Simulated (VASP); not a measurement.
Write the native input for VASP 6.6.1 that does the following.

```
Task                   : band structure
Functional             : LDA
Potentials or basis    : VASP PAW LDA potentials, release 64 (Ba_sv, O)
Cutoff                 : 520 eV
k mesh                 : 6 × 6 × 5
Occupations            : gaussian, width 0.02 eV
Spin                   : no spin polarisation
Further INCAR settings : ALGO = Fast; EDIFF = 1e-06
```

The system is BaO.

```xyz
4
Lattice="3.9488 0.0000 0.0000 0.0000 3.9488 0.0000 0.0000 0.0000 5.4179" Properties=species:S:1:pos:R:3 pbc="T T T"
Ba    0.0000    0.0000    0.0000
Ba    1.9744    1.9744    2.7089
O     1.9744    1.9744    0.0000
O     0.0000    0.0000    2.7089
```

The cell was built by a generator and isn't the measured one.

The input as run:

POSCAR

```
BaO                                     
1.0
    3.9488059502      0.0000000000      0.0000000000
    0.0000000000      3.9488059502      0.0000000000
    0.0000000000      0.0000000000      5.4178904297
  Ba              O             
     2     2
Direct
     0.0000000000000000    0.0000000000000000    0.0000000000000000
     0.5000000000000000    0.5000000000000000    0.5000000000000000
     0.5000000000000000    0.5000000000000000    0.0000000000000000
     0.0000000000000000    0.0000000000000000    0.5000000000000000
```

INCAR.step1

```
PREC = Accurate
ENCUT = 520
EDIFF = 1E-6
ISMEAR = 0
SIGMA = 0.02
LREAL = False
LASPH = True
NELM = 100
ALGO = Fast
ISIF = 2
LWAVE = False
LCHARG = True
GGA = CA
```

KPOINTS.step1

```
regular mesh
0
Gamma
  6 6 5
```

INCAR.step2

```
PREC = Accurate
ENCUT = 520
EDIFF = 1E-6
ISMEAR = 0
SIGMA = 0.05
LREAL = False
LASPH = True
NELM = 100
ALGO = Fast
ISIF = 2
LWAVE = False
LCHARG = False
GGA = CA
ICHARG = 11
```

KPOINTS.step2

```
path GXMGZRAZ,XR,MA
10
line-mode
reciprocal
 0.0000000000  0.0000000000  0.0000000000  G
 0.0000000000  0.5000000000  0.0000000000  X

 0.0000000000  0.5000000000  0.0000000000  X
 0.5000000000  0.5000000000  0.0000000000  M

 0.5000000000  0.5000000000  0.0000000000  M
 0.0000000000  0.0000000000  0.0000000000  G

 0.0000000000  0.0000000000  0.0000000000  G
 0.0000000000  0.0000000000  0.5000000000  Z

 0.0000000000  0.0000000000  0.5000000000  Z
 0.0000000000  0.5000000000  0.5000000000  R

 0.0000000000  0.5000000000  0.5000000000  R
 0.5000000000  0.5000000000  0.5000000000  A

 0.5000000000  0.5000000000  0.5000000000  A
 0.0000000000  0.0000000000  0.5000000000  Z

 0.0000000000  0.5000000000  0.0000000000  X
 0.0000000000  0.5000000000  0.5000000000  R

 0.5000000000  0.5000000000  0.0000000000  M
 0.5000000000  0.5000000000  0.5000000000  A
```

Potentials or basis: VASP PAW LDA potentials, release 64 (Ba_sv, O).

Launch:

```console
$ cat potpaw_LDA.64/Ba_sv/POTCAR potpaw_LDA.64/O/POTCAR > POTCAR
$ cp INCAR.step1 INCAR
$ cp KPOINTS.step1 KPOINTS
$ mpirun -np 1 vasp_std > vasp.out
$ cp INCAR.step2 INCAR
$ cp KPOINTS.step2 KPOINTS
$ mpirun -np 1 vasp_std > vasp.out
```

Results of the run:

| Item | Value |
| --- | --- |
| Band gap on the k mesh | 1.60 eV |
| Band gap along the path | 1.60 eV |

Caveat: the log is that of the step along the path at fixed density, whose energy, stress, charges and moments have no meaning; spin-orbit coupling is left out, which moves the levels of the heavy elements.

Run time: 90 s on 1 thread of Intel(R) Xeon(R) 6975P-C (Granite Rapids), on a shared host, peak memory 0.25 GiB.
